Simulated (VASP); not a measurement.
# Cs under strain, part 3 of 4

How does the pressure of Cs answer to a change of volume? The bands are shown for each cell. All runs use PBE. The start is a cell from a database of measured crystal structures.

VASP 6.6.1; PBE; plane waves and PAW (Cs_sv).

Still holding for the runs below: This run has no spin polarisation. Its electron count is odd, so without a moment it is a metal by construction. The k-mesh is coarse for a metal.

So far, pressure (GPa): step 2 (reference run) 0.0719; step 3 (bands, cell as listed) 0.0719; step 4 (bands, volume times 1.04) -0.0118; step 5 (bands, volume times 1.08) -0.0818.

**6. Bands, sheared, principal strains -2.2, -0.7, +2.9 %**

The cell is sheared at fixed volume, which lowers its symmetry.

INCAR

```
SYSTEM = Cs
PREC = Accurate
ENCUT = 400
EDIFF = 1E-06
NELM = 100
ISMEAR = -1
SIGMA = 0.05
LREAL = .FALSE.
ALGO = Normal
GGA = PE
NBANDS = 15
LORBIT = 11
LWAVE = .FALSE.
LCHARG = .FALSE.
KPAR = 2
```

POSCAR

```
Cs
1.0
   -2.9763830000      3.1109910000      2.9513420000
    3.0201780000     -3.1333290000      3.0174750000
    2.9740970000      3.1310430000     -2.9736800000
Cs
1
Direct
    0.0000000000      0.0000000000      0.0000000000
```

KPOINTS

```
Automatic mesh
0
Gamma
5 5 5
0 0 0
```

KPOINTS_OPT

```
Line mode
16
Line-mode
Reciprocal
  0.50000000  -0.50000000   0.00000000 X
  0.00000000   0.00000000   0.00000000 GAMMA

  0.00000000   0.00000000   0.00000000 GAMMA
  0.00000000   0.50000000  -0.50000000 Y

  0.50000000   0.00000000  -0.50000000 L
  0.00000000   0.00000000   0.00000000 GAMMA

  0.00000000   0.00000000   0.00000000 GAMMA
  0.00000000   0.00000000   0.50000000 Z

  0.50000000  -0.50000000   0.50000000 N
  0.00000000   0.00000000   0.00000000 GAMMA

  0.00000000   0.00000000   0.00000000 GAMMA
  0.00000000   0.50000000   0.00000000 M

  0.50000000   0.00000000   0.00000000 R
  0.00000000   0.00000000   0.00000000 GAMMA
```

Potentials, in the order of the species: Cs_sv (PBE family, release 64).

On the command line:

```bash
$ mpirun -np 2 vasp_std
```

Output:

```text
[... set-up lines as in an earlier step ...]
 entering main loop
       N       E                     dE             d eps       ncg     rms          rms(c)
DAV:   1     0.428558037501E+02    0.42856E+02   -0.24269E+03  1890   0.343E+02
DAV:   2     0.282814444389E+01   -0.40028E+02   -0.38591E+02  2626   0.774E+01
DAV:   3    -0.824442290076E+00   -0.36526E+01   -0.36462E+01  2247   0.260E+01
DAV:   4    -0.861031121155E+00   -0.36589E-01   -0.36586E-01  2485   0.305E+00
DAV:   5    -0.861206555309E+00   -0.17543E-03   -0.17543E-03  2261   0.224E-01    0.134E-01
DAV:   6    -0.861484089641E+00   -0.27753E-03   -0.11566E-03  2457   0.124E-01    0.893E-02
DAV:   7    -0.862281026003E+00   -0.79694E-03   -0.25640E-03  2303   0.189E-01    0.383E-02
DAV:   8    -0.862394304418E+00   -0.11328E-03   -0.11890E-04  2380   0.449E-02    0.392E-03
DAV:   9    -0.862395516107E+00   -0.12117E-05   -0.26996E-06  2296   0.637E-03    0.254E-03
DAV:  10    -0.862394732395E+00    0.78371E-06   -0.75044E-07  2415   0.274E-03
   1 F= -.86239473E+00 E0= -.85710995E+00  d E =-.105696E-01
 Start KPOINTS_OPT (optional k-point list driver)
k-point batch [1-63\112]
       N       E                     dE             ncg
DAV:   1    -0.376973540515E+04   -0.92668E+04     1890
DAV:   2    -0.650654404641E+04   -0.27368E+04     2540
DAV:   3    -0.676055913698E+04   -0.25402E+03     2289
DAV:   4    -0.676326510163E+04   -0.27060E+01     2485
DAV:   5    -0.676327938250E+04   -0.14281E-01     2289
DAV:   6    -0.676327947676E+04   -0.94265E-04     2508
DAV:   7    -0.676327947750E+04   -0.73195E-06     2205
k-point batch [64-112\112]
       N       E                     dE             ncg
DAV:   1    -0.176894550119E+04   -0.79803E+04     1470
DAV:   2    -0.386896455554E+04   -0.21000E+04     1999
DAV:   3    -0.406545897335E+04   -0.19649E+03     1771
DAV:   4    -0.406743285264E+04   -0.19739E+01     1883
DAV:   5    -0.406744301961E+04   -0.10167E-01     1806
DAV:   6    -0.406744308606E+04   -0.66452E-04     1876
DAV:   7    -0.406744308656E+04   -0.50625E-06     1631
```

It took 53 s on 2 MPI ranks of AMD EPYC 7R43, shared host; peak memory 0.46 GiB.

OUTCAR, selected parts (step 6):

```text
   k-points           NKPTS =     63   k-points in BZ     NKDIM =     63   number of bands    NBANDS=     15

   ENCUT  =  400.0 eV  29.40 Ry    5.42 a.u.   8.51  8.64  8.55*2*pi/ulx,y,z

   NELECT =       9.0000    total number of electrons

 E-fermi :   0.5760

 k-point     1 :       0.0000    0.0000    0.0000
  band No.  band energies     occupation
      1     -23.3135      2.00000
      2     -10.0545      2.00000
      3     -10.0527      2.00000
      4     -10.0516      2.00000
      5      -1.1794      2.00000
      6       2.9534      0.00000
      7       3.0178      0.00000
      8       3.1585      0.00000
      9       3.7883      0.00000
     10       4.0457      0.00000
    ...

  Total        0.0273335      0.0972131      0.0246638      0.0007630      0.0109641     -0.0201799
  in kB        0.3922052      1.3949011      0.3538990      0.0109483      0.1573234     -0.2895600
  external PRESSURE =       0.7136684 kB  Pullay stress =       0.0000000 kB

 POSITION                                       TOTAL-FORCE (eV/Angst)
 -----------------------------------------------------------------------------------
      0.00000      0.00000      0.00000         0.000000      0.000000      0.000000
 -----------------------------------------------------------------------------------
    total drift:                                0.000000      0.000000     -0.000000

  FREE ENERGIE OF THE ION-ELECTRON SYSTEM (eV)
  ---------------------------------------------------
  free  energy   TOTEN  =        -0.8623947324 eV

  energy  without entropy=       -0.8518251758  energy(sigma->0) =       -0.85710995

[... 3 parts as in an earlier step ...]

[... 12 further parts left out ...]
```

The path and its labels are those of the sheared lattice, so a letter need not mean the same point as in the unstrained cell.

This step gave:

```yaml
irreducible_k_points: 63
symmetry_operations: 2
free_energy_toten: -0.8624 eV
energy_at_zero_smearing: -0.8571 eV
fermi_energy: 0.576 eV
pressure: 0.07137 GPa
```

The electronic bands at the labelled points (eV, zero at the Fermi level; # counts the bands kept):

```
          point     #1    #2    #3    #4    #5
              X  -0.04  0.82  1.67  3.10  3.78
0.53 of the way  -1.18  1.74  2.05  3.09  3.11
              Γ  -1.76  2.38  2.44  2.58  3.21
0.47 of the way  -1.18  1.74  2.02  3.11  3.13
              Y  -0.04  0.82  1.65  3.13  3.82
      jump to L   0.02  0.95  1.48  3.28  3.86
0.47 of the way  -0.98  1.68  1.81  3.19  3.27
              Γ  -1.76  2.38  2.44  2.58  3.21
0.47 of the way  -1.18  1.75  2.05  3.09  3.10
              Z  -0.04  0.83  1.67  3.10  3.78
      jump to N   0.53  0.62  2.81  3.14  3.18
0.47 of the way  -0.42  1.37  2.31  2.33  3.06
              Γ  -1.76  2.38  2.44  2.58  3.21
0.47 of the way  -1.16  1.80  1.88  3.04  3.28
              M  -0.01  0.89  1.48  3.36  3.94
      jump to R  -0.03  0.85  1.65  3.09  3.78
0.53 of the way  -1.17  1.77  2.04  3.08  3.09
              Γ  -1.76  2.38  2.44  2.58  3.21
```

The electronic bands as a text plot (rows in eV, shown from -1.8 to 4.6 only):

```
    4.5 |*             *              **                * *
    4.2 | *           * **              **               *
    3.9 |                            *                 * * *
    3.7 |***         ******           **  ** ***       ** *
    3.4 |  ***********  ****   *******      *   ********** ******
    3.1 |***************   *************    **   *****    *******
    2.9 |    *     *        *     *     ** *  * *   *         *
    2.6 |     *****          *****      * *    *****           **
    2.3 |     *****          ******      * *********           **
    2.1 |   ***   **        **    **          *     *        **
    1.8 | ** *     ****    *       ****      *       **    ***
    1.6 |*  *       *  *****        *  *              ***** *
    1.3 |  *         *    *                **          *   *
    1.0 | *           * **           **   *             * *
    0.8 |*             *               ***               *
    0.5 |                               **
    0.2 |                                 *
    0.0 |*             **              *   *            **
   -0.3 | *           *  *            *     *             *
   -0.6 |  *         *    *          *                 *   *
   -0.8 |                           *        *        *     *
   -1.1 |   *       *      *       *          *      *       *
   -1.4 |    *     *        *     *                 *         *
   -1.6 |     *****          *****             *****           **
         X      Γ      Y|L     Γ      Z|N        Γ      M|R     Γ
```

 The pressure is 0.07 GPa, and the symmetry operations fall from 48 to 2.

**7. Bands, volume times 0.96**

The cell is compressed evenly, with fractional positions held.

INCAR is that of step 6.

POSCAR

```
Cs
1.0
   -2.9925017310      2.9925017310      2.9925017310
    2.9925017310     -2.9925017310      2.9925017310
    2.9925017310      2.9925017310     -2.9925017310
Cs
1
Direct
    0.0000000000      0.0000000000      0.0000000000
```

KPOINTS is that of step 6.

KPOINTS_OPT

```
Line mode
16
Line-mode
Reciprocal
  0.00000000   0.00000000   0.00000000 GAMMA
  0.50000000  -0.50000000   0.50000000 H

  0.50000000  -0.50000000   0.50000000 H
  0.00000000   0.00000000   0.50000000 N

  0.00000000   0.00000000   0.50000000 N
  0.00000000   0.00000000   0.00000000 GAMMA

  0.00000000   0.00000000   0.00000000 GAMMA
  0.25000000   0.25000000   0.25000000 P

  0.25000000   0.25000000   0.25000000 P
  0.50000000  -0.50000000   0.50000000 H

  0.25000000   0.25000000   0.25000000 P
  0.00000000   0.00000000   0.50000000 N
```

On the command line:

```bash
$ mpirun -np 2 vasp_std
```

Output:

```text
[... set-up lines as in an earlier step ...]
 entering main loop
       N       E                     dE             d eps       ncg     rms          rms(c)
DAV:   1     0.408197545417E+02    0.40820E+02   -0.25620E+03   300   0.350E+02
DAV:   2     0.258908145356E+01   -0.38231E+02   -0.36989E+02   412   0.779E+01
DAV:   3    -0.824122928857E+00   -0.34132E+01   -0.34087E+01   356   0.257E+01
DAV:   4    -0.856894742229E+00   -0.32772E-01   -0.32771E-01   384   0.290E+00
DAV:   5    -0.857051028771E+00   -0.15629E-03   -0.15629E-03   370   0.212E-01    0.137E-01
DAV:   6    -0.857088845856E+00   -0.37817E-04   -0.12571E-03   384   0.129E-01    0.891E-02
DAV:   7    -0.857731659469E+00   -0.64281E-03   -0.25419E-03   356   0.188E-01    0.395E-02
DAV:   8    -0.857855612451E+00   -0.12395E-03   -0.12364E-04   356   0.464E-02    0.377E-03
DAV:   9    -0.857856788532E+00   -0.11761E-05   -0.25776E-06   377   0.626E-03    0.252E-03
DAV:  10    -0.857855948324E+00    0.84021E-06   -0.67923E-07   363   0.268E-03
   1 F= -.85785595E+00 E0= -.85169875E+00  d E =-.123144E-01
 Start KPOINTS_OPT (optional k-point list driver)
k-point batch [1-10\96]
       N       E                     dE             ncg
DAV:   1    -0.610295652502E+03   -0.12969E+04      300
DAV:   2    -0.102534194883E+04   -0.41505E+03      384
DAV:   3    -0.106272245045E+04   -0.37381E+02      398
DAV:   4    -0.106306780788E+04   -0.34536E+00      363
DAV:   5    -0.106306958108E+04   -0.17732E-02      405
DAV:   6    -0.106306959264E+04   -0.11568E-04      377
DAV:   7    -0.106306959273E+04   -0.85088E-07      311
[...]
k-point batch [91-96\96]
       N       E                     dE             ncg
DAV:   1     0.410311365912E+03   -0.14060E+04      180
DAV:   2     0.174483863855E+03   -0.23583E+03      236
DAV:   3     0.153367309790E+03   -0.21117E+02      215
DAV:   4     0.153169352368E+03   -0.19796E+00      250
DAV:   5     0.153168412322E+03   -0.94005E-03      215
DAV:   6     0.153168406647E+03   -0.56743E-05      257
DAV:   7     0.153168406605E+03   -0.42501E-07      207
```

Wall time 29 s (2 MPI ranks); peak memory 0.34 GiB.

Parts of OUTCAR (step 7):

```text
   ENCUT  =  400.0 eV  29.40 Ry    5.42 a.u.   8.45  8.45  8.45*2*pi/ulx,y,z

   NELECT =       9.0000    total number of electrons

 E-fermi :   0.6945

 k-point     1 :       0.0000    0.0000    0.0000
  band No.  band energies     occupation
      1     -23.1848      2.00000
      2      -9.9168      2.00000
      3      -9.9168      2.00000
      4      -9.9168      2.00000
      5      -1.1136      2.00000
      6       3.1710      0.00000
      7       3.1710      0.00000
      8       3.1710      0.00000
      9       4.0789      0.00000
     10       4.0789      0.00000
    ...

  Total        0.1139583      0.1139583      0.1139583      0.0000000     -0.0000000      0.0000000
  in kB        1.7033092      1.7033092      1.7033092      0.0000000     -0.0000000      0.0000000
  external PRESSURE =       1.7033092 kB  Pullay stress =       0.0000000 kB

 POSITION                                       TOTAL-FORCE (eV/Angst)
 -----------------------------------------------------------------------------------
      0.00000      0.00000      0.00000         0.000000     -0.000000      0.000000
 -----------------------------------------------------------------------------------
    total drift:                                0.000000     -0.000000      0.000000

  FREE ENERGIE OF THE ION-ELECTRON SYSTEM (eV)
  ---------------------------------------------------
  free  energy   TOTEN  =        -0.8578559483 eV

  energy  without entropy=       -0.8455415438  energy(sigma->0) =       -0.85169875

[... 5 parts as in an earlier step ...]

[... 11 further parts left out ...]
```

This step gave:

| Item | Value |
| --- | --- |
| irreducible k-points | 10 |
| symmetry operations | 48 |
| free energy (TOTEN) | -0.8579 eV |
| energy at zero smearing | -0.8517 eV |
| Fermi energy | 0.6945 eV |
| pressure | 0.1703 GPa |

Electronic bands along the path, in eV, zero at the Fermi level; # counts the bands kept:

```
          point     #1    #2    #3    #4
              Γ  -1.81  2.48  2.48  2.48
0.47 of the way  -0.65  1.59  2.22  2.22
              H   0.53  0.53  3.14  3.14
0.53 of the way   0.48  0.71  2.04  2.11
              N  -0.05  0.89  1.58  3.25
0.47 of the way  -1.03  1.61  1.90  3.25
              Γ  -1.81  2.48  2.48  2.48
0.47 of the way  -0.92  1.62  1.62  3.44
              P   0.95  0.95  0.95  2.53
0.47 of the way   0.81  0.81  0.97  3.32
              H   0.53  0.53  3.14  3.14
      jump to P   0.95  0.95  0.95  2.53
0.47 of the way   0.38  0.87  1.25  3.22
              N  -0.05  0.89  1.58  3.25
```

The electronic bands as a text plot (rows in eV, shown from -1.8 to 4.8 only):

```
    4.6 |           ******    *                          **    *
    4.4 |         **         * *                       **       *
    4.1 |        *                              *     *    *  *
    3.8 |   **            ***** *          ***** *****      *****
    3.5 |***  * *       **     **          ***      *
    3.3 |*    **     ***     **************   *    * **   *  ****
    3.0 | *  *  *  ****     *     *      *        *    **** *
    2.7 |  **    ***  **           **   *      * *       *
    2.4 |****   *      ** **        ****        *          *
    2.2 |   ****        **        **    *
    1.9 |    *            **     **      **             *
    1.6 |     *             ******                     *        *
    1.3 |      *                *          **         *       **
    1.1 |       *             **             *****   *     ***
    0.8 |        **      *****                 * *******   ******
    0.5 |         ********                    *         ***  *
    0.2 |        *        **                 *                *
    0.0 |       *           **                                 **
   -0.3 |      *              **            *
   -0.6 |     *                 *          *
   -0.8 |    *
   -1.1 |                        *        *
   -1.4 |   *                     **     *
   -1.7 |***                        *****
         Γ           H       N        Γ         P        H|P    N
```

 The pressure is 0.17 GPa.

Of the bands kept, 1 crosses the Fermi level on this path.

(Continued in part 4 of 4.)

[Lines on the potential files, build, host, timing and source positions are cut from VASP's logs without a mark.]

[Logs are printed without paths, hosts, clocks, repeated set-up lines and the standing remarks that a program may print on its own settings, such as how far it seeks lower states.]

[Hosts, paths, dates, database ids (printed as entryN), source tags and the programs' standing remarks are cut or masked in the printed files.]

[A measured line is paired with the nearest computed mode of its activity, which favours agreement.]

[In band tables of VASP the shares of atoms and orbitals are scaled to a sum of 1 inside the atoms' spheres.]
